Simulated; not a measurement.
# Settings compared: BaTaO3

The command:

```bash
dft run input.yaml --threads 1 --pin off --max-ram 2560MiB --backend cpu --events-out ev --progress --plain --runs-dir out
```

Input:

```yaml
crystal:
  lattice:
    - [4.233316, 0.0, 0.0]
    - [0.0, 4.233316, 0.0]
    - [0.0, 0.0, 4.233316]
  atoms:
    - { symbol: Ta, position: [0.0, 0.0, 0.0] }
    - { symbol: Ba, position: [0.5, 0.5, 0.5] }
    - { symbol: O, position: [0.5, 0.0, 0.0] }
    - { symbol: O, position: [0.0, 0.5, 0.0] }
    - { symbol: O, position: [0.0, 0.0, 0.5] }
  symmetry: { tolerance: 0.0003 }
kpoints:
  mp_grid: { grid: [4, 4, 4], shift: [0, 0, 0] }
magnetization:
  spin_polarized: false
scf:
  occupations: { method: fermi_dirac }
hamiltonian:
  pseudopotentials: { kind: paw }
  xc: r2scan
basis:
  ecutwfc: 500
output:
  forces: true
  stress: true
  eigenvalues: true
relax:
  max_steps: 40
  cell: {}
```

Origin of the cell: a known structure type with other elements, at an estimated volume, so it need not be a known compound.

The smearing width isn't typed, so it takes its default of 0.1 eV.

Output of this run (shortened):

```
Pseudopotentials: kind: paw
Pseudopotential: Ta, paw, valence charge 13, recommended cutoff 500 eV (meta_gga), Ta.paw
Pseudopotential: Ba, paw, valence charge 10, recommended cutoff 500 eV (meta_gga), Ba.paw
Pseudopotential: O, paw, valence charge 6, recommended cutoff 500 eV (meta_gga), O.paw
Functional definition: r2SCAN
  exchange = r2scan_x(k0 = k0, k1 = k1, a1 = a1)
  correlation = r2scan_c
Crystal: 5 atoms, lattice volume = 75.865 Å³
Basis set: ecut = 500 eV, 1935 PW (Γ), exchange–correlation on 128×128×128 points (64 copies of the dense FFT grid, shifted against one another)
Bands: 26, of which v1, the nominal top of the filled ones, is band 21 counted from 1 (20 counted from 0)
Symmetry: 48 space group operations
[… 11 lines left out …]
Initial density: superposition of atomic densities (neutral atoms: chi_scale 0, normalization atom), corrected by the library's trained network
Functional: x = r2scan, c = r2scan; τ floored in thin density (d = 2e-4 eV/Å³)
SCF iter   1: F=—  HF=-17621.855404 eV  Δρ=9.30e-3  dr2=7.60e-2  dr2_τ=1.75e-1
SCF iter   2: F=—  HF=-17621.970739 eV  Δρ=5.29e-3  dr2=1.88e-2  dr2_τ=2.06e-3
SCF iter   3: F=—  HF=-17621.967498 eV  Δρ=1.58e-3  dr2=2.77e-3  dr2_τ=1.76e-4
SCF iter   4: F=—  HF=-17621.966843 eV  Δρ=4.79e-4  dr2=2.90e-4  dr2_τ=1.14e-5
SCF iter   5: F=—  HF=-17621.966817 eV  Δρ=1.14e-4  dr2=1.20e-5  dr2_τ=9.34e-7
SCF iter   6: F=—  HF=-17621.966822 eV  Δρ=3.97e-5  dr2=1.38e-6  dr2_τ=7.77e-8
SCF iter   7: F=—  HF=-17621.966822 eV  Δρ=1.62e-5  dr2=2.08e-7  dr2_τ=1.22e-8
SCF iter   8: F=-17621.966822 eV  HF=-17621.966822 eV  Δρ=2.77e-6  dr2=6.95e-9  dr2_τ=2.15e-10
relax step   1: F+E_penalty+E_count = -17621.966822 eV  Δ(F+E_penalty+E_count) = +0.000e0 eV  max|allowed force component| = 0.0 eV/Å  Δτ_max = 0.0000 Å  P = -15.229 GPa  Ω = 75.865 Å³  (8 SC […]
relax step   2: F+E_penalty+E_count = -17622.235505 eV  Δ(F+E_penalty+E_count) = -2.687e-1 eV  max|allowed force component| = 0.0 eV/Å  Δτ_max = 0.0000 Å  P = +10.599 GPa  Ω = 65.465 Å³  ener […]
relax step   3: F+E_penalty+E_count = -17622.335256 eV  Δ(F+E_penalty+E_count) = -9.975e-2 eV  max|allowed force component| = 0.0 eV/Å  Δτ_max = 0.0000 Å  P = -1.657 GPa  Ω = 69.367 Å³  energ […]
relax step   4: F+E_penalty+E_count = -17622.338580 eV  Δ(F+E_penalty+E_count) = -3.325e-3 eV  max|allowed force component| = 0.0 eV/Å  Δτ_max = 0.0000 Å  P = -0.140 GPa  Ω = 68.812 Å³  energ […]
relax step   5: F+E_penalty+E_count = -17622.338619 eV  Δ(F+E_penalty+E_count) = -3.921e-5 eV  max|allowed force component| = 0.0 eV/Å  Δτ_max = 0.0000 Å  P = -0.001 GPa  Ω = 68.763 Å³  energ […]
relax step   6: F+E_penalty+E_count = -17622.335515 eV  Δ(F+E_penalty+E_count) = +3.105e-3 eV  max|allowed force component| = 0.0 eV/Å  Δτ_max = 0.0000 Å  P = +0.029 GPa  Ω = 68.763 Å³  stress off target by 2.91e-2 GPa […]
SCF 6 converged in 7 iterations: F = -17622.335515 eV  dr2 = 3.09e-12
basis re-selected at this cell: Δ(F+E_penalty+E_count) = +3.105e-3 eV, ΔP = +0.030 GPa vs the last step (what re-selecting the basis moved, of the pressure what is left beyond the Pulay corre […]
SCF converged after 7 iterations
Free energy (F): -17622.335515 eV
Harris-Foulkes:  -17622.335515 eV  (|F-HF|=7.28e-12)
Internal energy: -17622.243699 eV  (E = F + TS)
E sigma→0 (E₀):  -17622.289607 eV
Entropy (-TS):   -0.091816 eV (-18.363 meV/atom)
Fermi energy:    15.081644 eV
--- Per-component energies (eV) ---
  E_band       = -155.828455
  E_kinetic    = 1068.974738
  E_local      = -1977.817076  (includes V_loc(G=0)·N_el)
  E_nonlocal   = 212.149963
  E_hartree    = 729.606595
  E_xc         = -584.880158
  E_vxc        = -690.191126  (∫ρ·V_xc dr)
  E_paw        = -14154.686669  (= ΣΔE_a)
  E_vpaw       = -266.591143  (= ΣTr[D̂ρ^β])
  E_aug_tail   = 0.003237  (compensation charges beyond the density's cutoff)
  E_vtau       = 38.429707  (kinetic-family band-sum trace: ∫τ·v_τ [+ j·A + Jᵃ·Aᵃ] dr)
  E_ewald      = -2914.812643
  E_core_change = -0.781687  (= ΣΔE_core)
  E_smearing   = -0.091816  (= −TS)
  Σ components = -17622.335515   (vs F -17622.335515, Δ=0.00e0)
--- Forces (eV/Å), atoms counted from 1 ---
  atom   1  Ta    -0.000000    -0.000000    -0.000000
  atom   2  Ba     0.000000     0.000000    -0.000000
  atom   3  O      0.000000     0.000000     0.000000
  atom   4  O      0.000000     0.000000     0.000000
  atom   5  O     -0.000000     0.000000     0.000000
  max |Σ_I F_I| component: 0.0 eV/Å
--- Stress (GPa, compression-positive) ---
        0.029078       0.000000      -0.000000
        0.000000       0.029078       0.000000
       -0.000000       0.000000       0.029078
  P = ⅓ Tr σ = 0.0291 GPa (0.291 kbar)
--- Relaxed structure (5 steps of the walk, 5 accepted, 1 SCFs on fresh bases) ---
  F+E_penalty+E_count = -17622.335515 eV   max|allowed force component| = 0.0 eV/Å   (the final SCF, on the basis selected at the relaxed cell)
  cell:  # Å, volume = 68.7627 Å³
    - [4.096859, 0.0, 0.0]
    - [0.0, 4.096859, 0.0]
    - [0.0, 0.0, 4.096859]
  atoms:
    - { symbol: Ta, position: [0.0, 0.0, 0.0] }
    - { symbol: Ba, position: [0.5, 0.5, 0.5] }
    - { symbol: O, position: [0.5, 0.0, 0.0] }
    - { symbol: O, position: [0.0, 0.5, 0.0] }
    - { symbol: O, position: [0.0, 0.0, 0.5] }
```

The same input was run again with these changes:

1. `scf.n_extra_bands` default → 4; `hamiltonian.hubbard` default → { sites: [{ species: Ta, l: d, u_eff: 4.0 }], double_counting: fll }; `scf.lower_state_search` default → "off"
2. `scf.n_extra_bands` default → 16; `scf.eigensolver.kind` default → davidson
3. `crystal.atoms[0].symbol` Ta → ta; `scf.max_iter` default → 75

```tsv
run	end	SCF iterations	volume (Å³/atom)	max force component (eV/Å)	moment (μB)	ΔE(σ→0) (meV/atom)
base	converged	39	13.75	0.000	–	0
1	converged	40	13.86	0.000	–	–
2	converged	41	13.75	0.000	–	0.00
3	input refused	0	–	–	–	–
```

Energies are compared only where functional, datasets, charge and starting cell are the same.

Caveats of the base run: no moments, though an odd count or open d shells may carry them; no spin-orbit coupling, though heavy elements are present; the k mesh is coarse if the cell is a metal; the relaxation held the start's symmetry, so the end may be a saddle point.

The base run ran for 14 s of wall time on 1 CPU thread(s) of a shared host, from the program's own first density.
